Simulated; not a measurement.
This is a relaxation of cell and atoms with the program on an ordered 8-atom cell of AlB3As4 on the zincblende lattice (Amm2); the level of theory is r2SCAN. The starting cell comes from a relaxation with PBE.

```yaml
crystal:
  lattice:
    - [3.5506839154, 0.0, 0.0]
    - [0.0, 3.5947783322, 5.1123627198]
    - [0.0, -3.5947783322, 5.1123627198]
  atoms:
    - { symbol: B, position: [0.0, -0.0029005251, -0.0029005251] }
    - { symbol: B, position: [0.5, -0.0036230216, 0.5052015082] }
    - { symbol: B, position: [0.5, 0.5052015082, -0.0036230216] }
    - { symbol: Al, position: [0.0, 0.4989218656, 0.4989218656] }
    - { symbol: As, position: [0.5, 0.1236731022, 0.1236731022] }
    - { symbol: As, position: [0.0, 0.0992671155, 0.6342957953] }
    - { symbol: As, position: [0.0, 0.6342957953, 0.0992671155] }
    - { symbol: As, position: [0.5, 0.6451641599, 0.6451641599] }
kpoints:
  mp_grid: { grid: [6, 4, 4] }
hamiltonian:
  xc: r2scan
scf:
  occupations: { method: fermi_dirac, width: 0.02 }
relax:
  f_tol: 0.005
  cell: {}
```

The trajectory has 5 recorded frames, each with fractional positions and then forces in eV/Å along x, y and z. Some frames, the last among them, repeat a geometry solved again on a basis re-selected at its cell; pressure is positive in compression.

Step 1: energy 0.0 meV/atom from step 1, largest force component 0.168 eV/Å, pressure -1.93 GPa; a = 3.551 Å, b = 6.250 Å, c = 6.250 Å, α = 70.23°, β = 90.00°, γ = 90.00°
```
B  0.0000 0.9971 0.9971     0.000   0.000  -0.034
B  0.5000 0.9964 0.5052     0.000  -0.079   0.004
B  0.5000 0.5052 0.9964     0.000   0.079   0.004
Al 0.0000 0.4989 0.4989     0.000   0.000   0.057
As 0.5000 0.1237 0.1237     0.000   0.000  -0.019
As 0.0000 0.0993 0.6343     0.000   0.116   0.078
As 0.0000 0.6343 0.0993     0.000  -0.116   0.078
As 0.5000 0.6452 0.6452     0.000   0.000  -0.168
```

Step 2: energy -1.8 meV/atom from step 1, largest force component 0.055 eV/Å, pressure -0.27 GPa; a = 3.533 Å, b = 6.221 Å, c = 6.221 Å, α = 70.19°, β = 90.00°, γ = 90.00°
```
B  0.0000 0.9970 0.9970     0.000   0.000   0.012
B  0.5000 0.9961 0.5054     0.000   0.004   0.005
B  0.5000 0.5054 0.9961     0.000  -0.004   0.005
Al 0.0000 0.4991 0.4991     0.000   0.000   0.017
As 0.5000 0.1237 0.1237     0.000   0.000  -0.015
As 0.0000 0.1005 0.6338     0.000  -0.055  -0.037
As 0.0000 0.6338 0.1005     0.000   0.055  -0.037
As 0.5000 0.6445 0.6445     0.000   0.000   0.050
```

Step 3: energy -1.8 meV/atom from step 1, largest force component 0.047 eV/Å, pressure +0.12 GPa; a = 3.534 Å, b = 6.207 Å, c = 6.207 Å, α = 70.24°, β = 90.00°, γ = 90.00°
```
B  0.0000 0.9972 0.9972     0.000   0.000  -0.029
B  0.5000 0.9964 0.5052     0.000  -0.013  -0.015
B  0.5000 0.5052 0.9964     0.000   0.013  -0.015
Al 0.0000 0.4991 0.4991     0.000   0.000  -0.005
As 0.5000 0.1235 0.1235     0.000   0.000   0.028
As 0.0000 0.0996 0.6341     0.000   0.047   0.039
As 0.0000 0.6341 0.0996     0.000  -0.047   0.039
As 0.5000 0.6447 0.6447     0.000   0.000  -0.042
```

Step 4: energy -1.9 meV/atom from step 1, largest force component 0.002 eV/Å, pressure 0.00 GPa; a = 3.531 Å, b = 6.214 Å, c = 6.214 Å, α = 70.21°, β = 90.00°, γ = 90.00°
```
B  0.0000 0.9971 0.9971     0.000   0.000  -0.001
B  0.5000 0.9962 0.5053     0.000  -0.002   0.001
B  0.5000 0.5053 0.9962     0.000   0.002   0.001
Al 0.0000 0.4991 0.4991     0.000   0.000  -0.001
As 0.5000 0.1237 0.1237     0.000   0.000  -0.002
As 0.0000 0.1000 0.6340     0.000   0.001   0.001
As 0.0000 0.6340 0.1000     0.000  -0.001   0.001
As 0.5000 0.6446 0.6446     0.000   0.000   0.000
```

Step 5: energy -1.9 meV/atom from step 1, largest force component 0.002 eV/Å, pressure 0.00 GPa; a = 3.531 Å, b = 6.214 Å, c = 6.214 Å, α = 70.21°, β = 90.00°, γ = 90.00°
```
B  0.0000 0.9971 0.9971     0.000   0.000   0.000
B  0.5000 0.9962 0.5053     0.000  -0.002   0.001
B  0.5000 0.5053 0.9962     0.000   0.002   0.001
Al 0.0000 0.4991 0.4991     0.000   0.000  -0.001
As 0.5000 0.1237 0.1237     0.000   0.000  -0.002
As 0.0000 0.1000 0.6340     0.000   0.001   0.001
As 0.0000 0.6340 0.1000     0.000  -0.001   0.001
As 0.5000 0.6446 0.6446     0.000   0.000   0.000
```

The walk took 4 steps, besides SCFs solved again on a fresh basis, and changed the volume by -1.7 %. The last SCF, on a fresh basis, lies 1.9 meV an atom below the first. Final cell: the symmetry is Amm2 (No. 38, orthorhombic); conventional cell a = 3.531 Å, b = 7.147 Å, c = 10.167 Å, 16.04 Å³ an atom. B is surrounded by 4 As at 2.13–2.18 Å; B is surrounded by 4 As at 2.06–2.23 Å; Al is surrounded by 4 As at 2.30–2.33 Å; As is surrounded by 4 B at 2.18–2.23 Å; As is surrounded by 3 B at 2.13 Å and 1 Al at 2.33 Å; As is surrounded by 2 B at 2.06 Å and 2 Al at 2.30 Å.

Command: `dft run input.yaml --threads 4 --pin off --max-ram 6451MiB --backend cpu --events-out ev --progress --plain --runs-dir out`.

**Question.** What wall time did it need on 4 threads of Intel(R) Xeon(R) Platinum 8375C CPU @ 2.90GHz (Ice Lake) (shared host), load about 0.1 per core, and what peak of host memory did it reach?

**Answer.** About 21 s, with a peak of 0.77 GiB.

These are computed values for a spin-unpolarised cell that may be hypothetical; none is a measurement.
